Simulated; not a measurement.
Method: DFT PBE, scalar-relativistic, plane waves, PAW. Settings: cutoff 420 eV, Γ-centred meshes spaced at most about 0.3 Å⁻¹, and about 0.25 Å⁻¹ or finer for metals (2π included), Gaussian smearing. No spin polarisation.

These are static total energies at zero pressure.

Compare these two cells of Li5Ge, each relaxed at this level.

A.

Space group P4/mmm (No. 123). a = 3.972 Å, b = 3.972 Å, c = 6.676 Å, α = 90.00°, β = 90.00°, γ = 90.00°
```
atom  site  symmetry       x       y       z
  Li    4i      2mm.  0.0000  0.5000  0.2091
  Li    1d     4/mmm  0.5000  0.5000  0.5000
  Ge    1b     4/mmm  0.0000  0.0000  0.5000
```

B.

Space group I4/mmm (No. 139). a = 7.967 Å, b = 7.967 Å, c = 4.979 Å, α = 90.00°, β = 90.00°, γ = 90.00°
| atom | site | symmetry | x | y | z |
| --- | --- | --- | --- | --- | --- |
| Li | 8i | m2m. | 0.1928 | 0.5000 | 0.5000 |
| Li | 2b | 4/mmm | 0.0000 | 0.0000 | 0.5000 |
| Ge | 2a | 4/mmm | 0.0000 | 0.0000 | 0.0000 |

Problem. Which would you expect to be lower, and how large is the difference?

Solution. A is lower, by 238 meV/atom. A has space group P4/mmm (No. 123), 17.6 Å³/atom and no gap on its mesh; B has space group I4/mmm (No. 139), 26.3 Å³/atom and no gap. Counting Li atoms around Ge (those within 1.25 times the shortest such distance or 1.15 times the sum of covalent radii), A has Ge 12 and B has Ge 6. The denser one is the lower, and pressure would at first widen the difference. Both come from invented guesses.

Cells relaxed within their symmetry can be saddle points.
